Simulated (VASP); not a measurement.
A run of VASP 6.6.1:

Contents of INCAR:

```
  PREC = Accurate
  ENCUT = 520
  EDIFF = 1E-7
  ISMEAR = 0
  SIGMA = 0.1
  LREAL = False
  LASPH = True
  NELM = 100
  ALGO = Fast
  ISIF = 2
  LWAVE = False
  LCHARG = False
  GGA = PE
  NBANDS = 49
```

The input KPOINTS:

```
regular mesh
0
Gamma
  8 8 8
```

POSCAR

```
Cu6Ru
1.0
   -3.4347030166      3.4347030166      3.4347030166
    3.4347030166     -3.4347030166      3.4347030166
    3.4347030166      3.4347030166     -3.4347030166
Cu Ru
6 1
Direct
    0.0000000000      0.3366086653      0.3366086653
    0.0000000000      0.6633913347      0.6633913347
    0.3366086653      0.0000000000      0.3366086653
    0.6633913347      0.0000000000      0.6633913347
    0.3366086653      0.3366086653      0.0000000000
    0.6633913347      0.6633913347      0.0000000000
    0.0000000000      0.0000000000      0.0000000000
```

Potentials or basis: VASP PAW PBE potentials, release 64 (Cu, Ru_pv).

Launch:

```bash
$ cat potpaw_PBE.64/Cu/POTCAR potpaw_PBE.64/Ru_pv/POTCAR > POTCAR
$ mpirun -np 1 vasp_std > vasp.out
```

Hardware: 1 thread of AMD EPYC 7R13 Processor (Zen 3), with other jobs on the host.

Question: Estimate the wall time of this run.

Answer: It took 10 min on 1 thread of AMD EPYC 7R13 Processor (Zen 3) (shared host), peak memory 0.39 GiB. Counts: scf iterations 21, k points 29.
